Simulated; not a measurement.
MnHg from its elements: all-electron against pseudopotential results

```yaml
crystal:
  lattice:
    - [3.33376, 0.00000, 0.00000]
    - [0.00000, 3.33376, 0.00000]
    - [0.00000, 0.00000, 3.30213]
  atoms:
    - { symbol: Mn, position: [0.50000, 0.50000, 0.50000] }
    - { symbol: Hg, position: [0.00000, 0.00000, 0.00000] }
```

The cell comes from a relaxation on PAW files under the same functional, begun from a database entry that needn't be the ground state.

Level of theory: DFT with PBE, scalar-relativistic, in the program; a Γ-centred 13×13×12 k mesh, Fermi–Dirac smearing of 0.05 eV, spin-polarised from start moments Mn1 4 μB. LAPW: all electrons, basis error target 0.5 meV/atom; PAW: frozen-core files, cutoff 420 eV.

The elements are taken as Hg alpha-Hg, Mn AFM fct, each relaxed on PAW files under the same functional and computed by the same method as the compound; zero-point and thermal terms are left out.

Antiferromagnetic order, which Cr and Mn prefer near zero pressure, wasn't tried. Other magnetic orders may lie lower. Spin–orbit coupling is left out, which matters for the heavy atoms.

Task: What is the formation energy by LAPW, and how far do the other methods lie from it?

Result: 0.327 eV/atom; PAW +0.4 meV/atom. The compound is unstable against these elements; other compounds of the system weren't compared.

Task: Give the LAPW value for one formula unit in kJ/mol.

Result: 0.327 eV/atom × 2 atoms × 96.485 kJ/(mol·eV) = 63.1 kJ/mol, at zero temperature and without zero-point motion.

Of two timed runs behind this (inputs of 2 atoms), the shorter took 29 s of wall time and the longer 3.6 min, on one thread of Intel Xeon Platinum 8259CL (Skylake/Cascade Lake). Launch command: `dft run input.yaml --threads 1 --pin off --max-ram 3072MiB --backend cpu --events-out ev --progress --plain --runs-dir out`. The hosts were shared with other jobs. The program was a development build.
